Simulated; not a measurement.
Elements on the sites of an ideal fluorite lattice, at a guessed lattice constant:

```yaml
crystal:
  lattice:
    - [-4.70324, 4.70324, 0.00000]
    - [-4.70324, 0.00000, 4.70324]
    - [0.00000, 4.70324, 4.70324]
  atoms:
    - { symbol: F, position: [0.87500, 0.87500, 0.37500] }
    - { symbol: F, position: [0.37500, 0.87500, 0.37500] }
    - { symbol: F, position: [0.87500, 0.37500, 0.37500] }
    - { symbol: F, position: [0.87500, 0.87500, 0.87500] }
    - { symbol: F, position: [0.37500, 0.37500, 0.37500] }
    - { symbol: F, position: [0.37500, 0.87500, 0.87500] }
    - { symbol: F, position: [0.87500, 0.37500, 0.87500] }
    - { symbol: F, position: [0.37500, 0.37500, 0.87500] }
    - { symbol: F, position: [0.62500, 0.62500, 0.12500] }
    - { symbol: F, position: [0.12500, 0.62500, 0.12500] }
    - { symbol: F, position: [0.62500, 0.12500, 0.12500] }
    - { symbol: F, position: [0.62500, 0.62500, 0.62500] }
    - { symbol: F, position: [0.12500, 0.12500, 0.12500] }
    - { symbol: F, position: [0.12500, 0.62500, 0.62500] }
    - { symbol: F, position: [0.62500, 0.12500, 0.62500] }
    - { symbol: F, position: [0.12500, 0.12500, 0.62500] }
    - { symbol: Ca, position: [0.50000, 0.00000, 0.00000] }
    - { symbol: Cd, position: [0.00000, 0.00000, 0.00000] }
    - { symbol: Cd, position: [0.00000, 0.50000, 0.00000] }
    - { symbol: Cd, position: [0.50000, 0.50000, 0.00000] }
    - { symbol: Cd, position: [0.50000, 0.00000, 0.50000] }
    - { symbol: Ba, position: [0.00000, 0.50000, 0.50000] }
    - { symbol: Pb, position: [0.00000, 0.00000, 0.50000] }
    - { symbol: Pb, position: [0.50000, 0.50000, 0.50000] }
```

Cell and atoms were relaxed without symmetry on coarser meshes and computed once more. The calculation used DFT PBE, scalar-relativistic, plane waves, PAW.

Plane waves to 420 eV, a k mesh through Γ of 4×4×4 on the computed 24-atom cell and Gaussian smearing (0.02 eV); no spin polarisation.

The relaxation ran on 2×2×2 (shifted) and then 3×3×3 k points with a smearing of 0.1 eV, from sites shaken by 0.02 Å.

What does the relaxation give?

A volume of 15.98 Å³/atom and a gap on the mesh of 3.78 eV. It lies 2.63 eV/atom below the elements' standard states (static lattices, no corrections for gases). The atoms leave their sites by 0.34 Å (root mean square) and 0.75 Å at most, and the cell stretches by up to 1.0 % at fixed volume.

```
CELL_PARAMETERS angstrom
-5.78512 5.74593 0.01562
-5.83095 -0.03021 5.80259
-0.03742 5.72413 5.73496
ATOMIC_POSITIONS crystal
F 0.81709 0.89807 0.36562
F 0.39758 0.91533 0.36189
F 0.89773 0.38173 0.33031
F 0.86127 0.86607 0.90451
F 0.39886 0.34378 0.36468
F 0.44740 0.85541 0.84311
F 0.88811 0.37579 0.90941
F 0.31111 0.34305 0.89556
F 0.61008 0.63740 0.13227
F 0.15609 0.64595 0.09117
F 0.63262 0.17935 0.03999
F 0.61244 0.57827 0.66703
F 0.15351 0.01562 0.14348
F 0.11637 0.64904 0.62431
F 0.62894 0.12972 0.63366
F 0.12456 0.10744 0.66488
Ca 0.49617 0.00110 0.00005
Cd 0.96899 0.01062 0.01118
Cd 0.98940 0.53186 0.99046
Cd 0.51237 0.50922 0.00709
Cd 0.48413 0.00396 0.52124
Ba 0.99879 0.50497 0.49759
Pb 0.00711 0.00870 0.49024
Pb 0.49492 0.49055 0.51394
```

Spin-orbit coupling is left out, which matters for the bands of heavy elements.

Cost: 2 runs of about 28 core-minutes in all (earlier runs that led there not counted), on Arm Neoverse V1 (shared hosts).